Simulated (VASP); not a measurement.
VASP 6.6.1 run: BaO

INCAR

```
GGA = PE
EDIFF = 1E-7
NELM = 120
SIGMA = 0.02
NELECT = 15.9
IBRION = -1
ISIF = 2
LCHARG = .FALSE.
PREC = Low
LASPH = .TRUE.
ENCUT = 520
IVDW = 12
LREAL = .FALSE.
NBANDS = 15
NSW = 0
LWAVE = .FALSE.
ISMEAR = -1
```

KPOINTS

```
KPOINTS created by Atomic Simulation Environment
0
Gamma
8 8 8
0 0 0
```

POSCAR

```
Ba O
 1.0000000000000000
    -0.0000000000000000    2.7719426815501929    2.7719426815501929
     2.7719426815501929    0.0000000000000000    2.7719426815501929
     2.7719426815501929    2.7719426815501929    0.0000000000000000
 Ba  O
   1   1
Cartesian
 -0.0000000000000000  0.0000000000000000  0.0000000000000000
  2.7719426815501929  2.7719426815501929  2.7719426815501929
```

The recommended PBE PAW datasets give the neutral cell 16 valence electrons.

Command

```
mpirun -np 1 vasp_std
```

OSZICAR

```
N       E                     dE             d eps       ncg     rms          rms(c)
DAV:   1     0.751171914180E+02    0.75117E+02   -0.72339E+03   870   0.912E+02
DAV:   2    -0.107272551221E+02   -0.85844E+02   -0.76481E+02  1174   0.197E+02
DAV:   3    -0.142342698006E+02   -0.35070E+01   -0.34814E+01  1083   0.404E+01
DAV:   4    -0.142732237307E+02   -0.38954E-01   -0.38948E-01   997   0.444E+00
DAV:   5    -0.142739650009E+02   -0.74127E-03   -0.74126E-03  1109   0.532E-01    0.905E+00
DAV:   6    -0.121581792784E+02    0.21158E+01   -0.75866E+00   919   0.202E+01    0.573E+00
DAV:   7    -0.119858920688E+02    0.17229E+00   -0.50332E-01  1011   0.552E+00    0.215E+00
DAV:   8    -0.119678244317E+02    0.18068E-01   -0.89350E-02  1052   0.299E+00    0.455E-01
DAV:   9    -0.119684614332E+02   -0.63700E-03   -0.75749E-03  1024   0.808E-01    0.149E-01
DAV:  10    -0.119697705307E+02   -0.13091E-02   -0.25408E-03   912   0.385E-01    0.413E-02
DAV:  11    -0.119697497561E+02    0.20775E-04   -0.14496E-04  1087   0.101E-01    0.204E-02
DAV:  12    -0.119697609826E+02   -0.11227E-04   -0.27047E-05   933   0.450E-02    0.635E-03
DAV:  13    -0.119697595164E+02    0.14663E-05   -0.17207E-06  1080   0.124E-02    0.148E-03
DAV:  14    -0.119697597007E+02   -0.18432E-06   -0.54892E-07   926   0.622E-03    0.842E-04
DAV:  15    -0.119697597000E+02    0.66711E-09   -0.38165E-08   729   0.148E-03
   1 F= -.12421827E+02 E0= -.12420943E+02  d E =-.176752E-02
```

From OUTCAR

```
k-points           NKPTS =     29   k-points in BZ     NKDIM =     29   number of bands    NBANDS=     15

   NELECT =      15.9000    total number of electrons

   dimension x,y,z NGX =    24 NGY =   24 NGZ =   24
   dimension x,y,z NGXF=    24 NGYF=   24 NGZF=   24

  energy-cutoff  :      520.00
  volume of cell :       42.60
      direct lattice vectors                 reciprocal lattice vectors
     0.000000000  2.771942682  2.771942682    -0.180378910  0.180378910  0.180378910
     2.771942682  0.000000000  2.771942682     0.180378910 -0.180378910  0.180378910
     2.771942682  2.771942682  0.000000000     0.180378910  0.180378910 -0.180378910

 k-points in reciprocal lattice and weights: KPOINTS created by Atomic Simulation Env
   0.00000000  0.00000000  0.00000000       0.002
   0.12500000  0.00000000  0.00000000       0.016
   0.25000000  0.00000000  0.00000000       0.016
   0.37500000  0.00000000  0.00000000       0.016
   0.50000000  0.00000000  0.00000000       0.008
   0.12500000  0.12500000  0.00000000       0.012
   0.25000000  0.12500000  0.00000000       0.047
   0.37500000  0.12500000  0.00000000       0.047
   ...

 E-fermi :   1.6191

 k-point     1 :       0.0000    0.0000    0.0000
  band No.  band energies     occupation
      1     -24.0221      2.00000
      2     -13.2693      2.00000
      3      -8.5409      2.00000
      4      -8.5409      2.00000
      5      -8.5409      2.00000
      6       1.4184      1.99991
      7       1.4194      1.99991
      8       1.4194      1.99991
      9       5.4675      0.00000
     10       6.6008      0.00000
     11       6.6008      0.00000
     12       6.6008      0.00000
     13       8.8381      0.00000
     14       8.8381      0.00000
     15      11.9510      0.00000

 k-point     2 :       0.1250    0.0000    0.0000
  band No.  band energies     occupation
      1     -23.9863      2.00000
      2     -13.3705      2.00000
      3      -8.5808      2.00000
      4      -8.5588      2.00000
      5      -8.5588      2.00000
      6       1.1010      2.00000
      7       1.2254      2.00000
      8       1.2262      2.00000
      9       6.0825      0.00000
     10       6.4930      0.00000
     11       6.8875      0.00000
     12       6.8875      0.00000
     13       9.2274      0.00000
     14       9.2274      0.00000
     15      12.8952      0.00000

 k-point     3 :       0.2500    0.0000    0.0000
  band No.  band energies     occupation
      1     -23.8979      2.00000
      2     -13.6159      2.00000
      3      -8.6700      2.00000
      4      -8.6008      2.00000
      5      -8.6008      2.00000
      6       0.4984      2.00000
      7       0.8116      2.00000
      8       0.8123      2.00000
      9       6.3609      0.00000
     10       7.6611      0.00000
     11       7.6611      0.00000
     12       7.6880      0.00000
     13      10.1987      0.00000
     14      10.1989      0.00000
     15      14.9329      0.00000

 ...

  Total      -0.36214    -0.36214    -0.36214     0.00000    -0.00000     0.00000
  in kB     -13.62075   -13.62075   -13.62075     0.00000    -0.00000     0.00000
  external pressure =      -13.62 kB  Pullay stress =        0.00 kB

 POSITION                                       TOTAL-FORCE (eV/Angst)
 -----------------------------------------------------------------------------------
      0.00000      0.00000      0.00000         0.000000     -0.000000      0.000000
      2.77194      2.77194      2.77194        -0.000000      0.000000     -0.000000
 -----------------------------------------------------------------------------------
    total drift:                                0.000000      0.000000      0.000000

  FREE ENERGIE OF THE ION-ELECTRON SYSTEM (eV)
  ---------------------------------------------------
  free  energy   TOTEN  =       -12.4218268084 eV

  energy  without entropy=      -12.4200592864  energy(sigma->0) =      -12.42094305
```

It converged. Results: pressure -1.4 GPa.

The cell is charged and sits in a uniform background.

On sound settings PBE gives a gap of 1.98 eV on its mesh and a pressure of 2.8 GPa for the intended cell.

The run took about 7.7 s on one core of a shared host (Intel Xeon Platinum 8488C) and held 0.12 GiB at most.
